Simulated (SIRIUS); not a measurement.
**TaP under changes of volume**

One of the cells (22.074 Å³/atom); the others are scaled copies at fixed shape and fractional positions:

```
CELL_PARAMETERS angstrom
0.00000 2.80519 2.80519
2.80519 0.00000 2.80519
2.80519 2.80519 0.00000
ATOMIC_POSITIONS crystal
Ta 0.00000 0.00000 0.00000
P 0.75000 0.75000 0.75000
```

The cell was built by a generator and needn't be a form met in nature.

| Item | Value |
| --- | --- |
| Program | SIRIUS 7.10.0 |
| Functional | PBE |
| Potentials or basis | PseudoDojo 0.4.1 PBE standard (scalar relativistic) |
| Cutoff | 807 eV |
| Density cutoff | 3227 eV |
| k mesh | 8 × 8 × 8 |
| Occupations | fermi-dirac, width 0.05 eV |
| Spin | no spin polarisation |

| volume (Å³/atom) | energy over the lowest point (meV/atom) | pressure (GPa) |
| --- | --- | --- |
| 20.343 | ? | ? |
| 20.776 | 10.33 | 5.3 |
| 21.209 | 0.00 | 2.5 |
| 22.074 | 0.17 | -2.3 |
| 22.507 | 9.35 | -4.4 |
| 22.940 | 23.84 | -6.2 |

Q: What does the run at 20.343 Å³/atom give?

A: Energy over the lowest point 28.58 meV/atom; pressure 8.4 GPa.

Worked out: A Birch-Murnaghan fit of order 3 (a polynomial in V^(-2/3)) to the other rows has its minimum at 21.63 Å³/atom with B0 = V·E''(V) = 120 GPa and B' = 4.0. It gives 28.61 meV/atom at 20.343 Å³/atom, against the run's 28.58, and -dE/dV = 8.3 GPa, against 8.4.

Energies are extrapolated to zero smearing.

Timing: 6 timed runs behind this (PBE single point; inputs of 2 atoms) took 27 to 29 s of wall time each (median 28 s), on one thread of Arm Neoverse V1. The hosts were shared with other jobs.
